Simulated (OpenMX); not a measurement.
CuO:

```
CELL_PARAMETERS angstrom
2.83633 0.00000 0.00000
-1.41816 2.45633 0.00000
0.00000 0.00000 2.76811
ATOMIC_POSITIONS crystal
Cu 0.00000 0.00000 0.00000
O 0.66667 0.33333 0.50000
```

Measurements of this composition are mostly on another form, of space group No. 15.

Base run:

```yaml
Program: OpenMX 3.8.5
Functional: PBE
Potentials_or_basis: OpenMX 2013 PBE set, Cu6.0H-s3p2d2, O6.0-s2p2d1, grid cutoff 500 Ry
k_mesh: 11 × 11 × 11
Occupations: fermi-dirac, width 0.05 eV
Spin: no spin polarisation
```

Its results: pressure 2.2 GPa; largest force 0.012 eV/Å.

Task: The run is repeated on the same cell with these changes: functional from PBE to LDA; potentials or basis from OpenMX 2013 PBE set, Cu6.0H-s3p2d2, O6.0-s2p2d1, grid cutoff 500 Ry to OpenMX 2013 LDA set, Cu6.0H-s3p2d2, O6.0-s2p2d1, grid cutoff 500 Ry. What comes out?

Result: Pressure -14.0 GPa; largest force 0.014 eV/Å.

Caveats: the basis of atomic orbitals isn't converged, which shifts pressures, moduli and gaps; an odd number of electrons without spin polarisation forces a metal; a magnetic or distorted state may lie lower; the run has no spin polarisation.

Not every run made on this cell is shown here.

Wall times with 2 atoms in the input: PBE single point, 1.8 min on one thread of Arm Neoverse V1; LDA band structure, 1.9 min on one thread of AMD EPYC 7R32 (Zen 2). Launch command: `openmx CuO.dat -nt 1 > CuO.std`. This isn't a like-for-like benchmark. The hosts were shared with other jobs, which can slow a run.
